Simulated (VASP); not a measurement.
**SiGe (distorted wurtzite), PBEsol single-point calculation: VASP's output and the unnamed code's**

POSCAR

```
Ge Si
 1.0000000000000000
     3.8239999999999998   -0.0470000000000000   -0.1006000000000000
    -1.9525999999999999    3.4567000000000001    0.1255000000000000
    -0.1661000000000000    0.1434000000000000    6.3510999999999997
 Ge  Si
   2   2
Cartesian
  0.1238636399999999  2.1801167000000001  0.0971425800000000
  2.0448498899999996  1.1719590799999999  3.1965485099999995
 -0.2625786299999999  2.4012053100000004  2.2567783199999996
  1.9753273899999995  1.1812622499999998  5.4416843199999994
```

VASP ran with the recommended PBE PAW datasets (36 valence electrons in the cell).

From OUTCAR

```
k-points           NKPTS =     76   k-points in BZ     NKDIM =     76   number of bands    NBANDS=     26

   NELECT =      36.0000    total number of electrons

   dimension x,y,z NGX =    28 NGY =   30 NGZ =   48
   dimension x,y,z NGXF=    56 NGYF=   60 NGZF=   96

  energy-cutoff  :      520.00
  volume of cell :       83.27
      direct lattice vectors                 reciprocal lattice vectors
     3.824000000 -0.047000000 -0.100600000     0.263426536  0.148674553  0.003532493
    -1.952600000  3.456700000  0.125500000     0.003411450  0.291455979 -0.006491497
    -0.166100000  0.143400000  6.351100000     0.004105206 -0.003404302  0.157637268

 k-points in reciprocal lattice and weights: KPOINTS created by Atomic Simulation Env
   0.00000000  0.00000000  0.00000000       0.007
   0.16666667 -0.00000000  0.00000000       0.014
   0.33333333 -0.00000000  0.00000000       0.014
   0.50000000  0.00000000  0.00000000       0.007
   0.00000000  0.16666667 -0.00000000       0.014
   0.16666667  0.16666667  0.00000000       0.014
   0.33333333  0.16666667  0.00000000       0.014
   0.50000000  0.16666667  0.00000000       0.014
   ...

 E-fermi :   5.9359

 k-point     1 :       0.0000    0.0000    0.0000
  band No.  band energies     occupation
      1     -18.9462      2.00000
      2     -18.9319      2.00000
      3     -18.9190      2.00000
      4     -18.9178      2.00000
      5     -18.9055      2.00000
      6     -18.8983      2.00000
      7     -18.8925      2.00000
      8     -18.8859      2.00000
      9     -18.8825      2.00000
     10     -18.8788      2.00000
     11      -7.1822      2.00000
     12      -4.5724      2.00000
     13      -2.6251      2.00000
     14       3.5615      2.00000
     15       4.5412      2.00000
     16       4.7721      2.00000
     17       5.5372      2.00000
     18       6.1504      0.00004
     19       6.5609      0.00000
     20       7.3508      0.00000
     21       7.4386      0.00000
     22       8.3430      0.00000
     23       8.9389      0.00000
     24       9.0998      0.00000
     25      11.0063      0.00000
     26      11.8945      0.00000

 k-point     2 :       0.1667   -0.0000    0.0000
  band No.  band energies     occupation
      1     -18.9454      2.00000
      2     -18.9313      2.00000
      3     -18.9210      2.00000
      4     -18.9163      2.00000
      5     -18.9051      2.00000
      6     -18.8960      2.00000
      7     -18.8911      2.00000
      8     -18.8858      2.00000
      9     -18.8826      2.00000
     10     -18.8791      2.00000
     11      -6.8553      2.00000
     12      -4.2528      2.00000
     13      -2.5079      2.00000
     14       2.0070      2.00000
     15       3.3300      2.00000
     16       3.8759      2.00000
     17       4.1004      2.00000
     18       6.0254      0.02256
     19       6.8782      0.00000
     20       7.6225      0.00000
     21       8.4615      0.00000
     22       9.0281      0.00000
     23       9.3109      0.00000
     24      10.2233      0.00000
     25      10.8742      0.00000
     26      11.6068      0.00000

 k-point     3 :       0.3333   -0.0000    0.0000
  band No.  band energies     occupation
      1     -18.9441      2.00000
      2     -18.9307      2.00000
      3     -18.9236      2.00000
      4     -18.9141      2.00000
      5     -18.9048      2.00000
      6     -18.8920      2.00000
      7     -18.8889      2.00000
      8     -18.8845      2.00000
      9     -18.8828      2.00000
     10     -18.8790      2.00000
     11      -5.9052      2.00000
     12      -3.5202      2.00000
     13      -2.5230      2.00000
     14       0.5649      2.00000
     15       0.8464      2.00000
     16       2.7175      2.00000
     17       2.9211      2.00000
     18       5.0085      2.00000
     19       6.3460      0.00000
     20       7.9767      0.00000
     21       8.4914      0.00000
     22       9.0873      0.00000
     23       9.9918      0.00000
     24      11.3817      0.00000
     25      12.1038      0.00000
     26      13.1816      0.00000

 ...

  Total        1.4938820     -1.2483653      6.9616965      3.9181363     -1.0259900     -1.3724758
  in kB       28.7429882    -24.0191315    133.9462952     75.3867748    -19.7405273    -26.4070769
  external PRESSURE =      46.2233840 kB  Pullay stress =       0.0000000 kB

 POSITION                                       TOTAL-FORCE (eV/Angst)
 -----------------------------------------------------------------------------------
      0.12386      2.18012      0.09714         1.298339      0.444845     -2.360132
      2.04485      1.17196      3.19655        -2.726668     -1.164957     -1.378282
     -0.26258      2.40121      2.25678         2.577509      1.285057      2.042279
      1.97533      1.18126      5.44168        -1.149180     -0.564944      1.696135
 -----------------------------------------------------------------------------------
    total drift:                                0.000389     -0.000310     -0.000579

  FREE ENERGIE OF THE ION-ELECTRON SYSTEM (eV)
  ---------------------------------------------------
  free  energy   TOTEN  =       -20.0462875911 eV

  energy  without entropy=      -20.0450529309  energy(sigma->0) =      -20.04567026
```

Datasets and cutoffs are each program's own. VASP's cell holds 36 valence electrons and the unnamed code's 36. The unnamed code's stress includes a Pulay correction; VASP's doesn't.

What does the unnamed code give for the same cell and level of theory?

gap between bands v and c on the k mesh -0.65 eV (bands overlap: a metal); least direct gap on the k mesh 0.34 eV; pressure 4.7 GPa; largest force 3.54 eV/Å.

The unnamed code printed

```
SCF 1 converged in 8 iterations: F = -9748.649430 eV  dr2 = 8.19e-9
  greatest PAW one-centre occupation: 0.998 electrons in one spin orbital (limit 2), on the Ge atom at site 1 (counted from 0), in its partial waves of l = 2
SCF converged after 8 iterations
Free energy (F): -9748.649430 eV
Harris-Foulkes:  -9748.649430 eV  (|F-HF|=2.56e-9)
Internal energy: -9748.648190 eV  (E = F + TS)
E sigma→0 (E₀):  -9748.648810 eV
Entropy (-TS):   -0.001240 eV (-0.310 meV/atom)
Fermi energy:    8.067516 eV
--- Per-component energies (eV) ---
  E_band       = -301.609526
  E_kinetic    = 305.640091
  E_local      = -5282.854458  (includes V_loc(G=0)·N_el)
  E_nonlocal   = 894.073379
  E_hartree    = 2319.330275
  E_xc         = -260.189028
  E_vxc        = -224.260096  (∫ρ·V_xc dr)
  E_paw        = -4956.710133  (= ΣΔE_a)
  E_vpaw       = -632.868731  (= ΣTr[D̂ρ^β])
  E_aug_tail   = 0.000619  (compensation charges beyond the density's cutoff)
  E_ewald      = -2769.837928
  E_core_change = 1.898994  (= ΣΔE_core)
  E_smearing   = -0.001240  (= −TS)
  E_closure    = -0.000000  (closes the sum)
  Σ components = -9748.649430   (vs F -9748.649430, Δ=0.00e0)
--- Forces (eV/Å), atoms counted from 1 ---
  atom   1  Ge     1.30242255     0.44642917    -2.36694800
  atom   2  Ge    -2.73492873    -1.17037486    -1.38207045
  atom   3  Si     2.58216576     1.28999985     2.04457825
  atom   4  Si    -1.14966249    -0.56605736     1.70444178
  max |Σ_I F_I| component: 3.20e-6 eV/Å
--- Stress (GPa, compression-positive) ---
        2.914236       7.550994      -2.663121
        7.550993      -2.361477      -1.970883
       -2.663121      -1.970883      13.484734
  P = ⅓ Tr σ = 4.6792 GPa (46.792 kbar)
--- Band table (eV; the first three rows and the last of 76) ---
  k-point 0: bands = ["-16.8634", "-16.8503", "-16.8371", "-16.8327", "-16.8209", "-16.8125", "-16.8069", "-16.8020", "-16.7993", "-16.7944", "-5.0486", "-2.4391", "-0.4932", "5.6928", "6.6733", "6.9061", "7.6688", "8.2789", "8.6925", "9.4820", "9.5600", "10.4712", "11.0663"]
  k-point 1: bands = ["-16.8634", "-16.8502", "-16.8371", "-16.8328", "-16.8209", "-16.8126", "-16.8069", "-16.8016", "-16.7994", "-16.7946", "-4.8399", "-3.2303", "0.6808", "5.0069", "6.0258", "7.0419", "7.2090", "8.3486", "8.6901", "9.4175", "10.0784", "10.8622", "10.9162"]
  k-point 2: bands = ["-16.8633", "-16.8501", "-16.8371", "-16.8329", "-16.8210", "-16.8127", "-16.8068", "-16.8010", "-16.7997", "-16.7949", "-4.3128", "-4.1083", "2.6908", "2.8283", "6.4091", "6.5761", "7.2525", "8.0467", "9.1055", "9.2873", "9.8198", "10.5790", "11.4505"]
  k-point 75: bands = ["-16.8630", "-16.8509", "-16.8351", "-16.8303", "-16.8198", "-16.8099", "-16.8080", "-16.7997", "-16.7953", "-16.7940", "-2.6835", "-2.6211", "0.4372", "1.4211", "4.2862", "4.9166", "5.2855", "5.4295", "8.3584", "8.4619", "9.2615", "10.4730", "13.1986"]
```

The PBEsol single point behind this (4 atoms in its input) took 2.4 min of wall time on one MPI rank of Intel Xeon Platinum 8488C. Command: `mpirun -np 1 vasp_std`. The host was shared with other jobs.
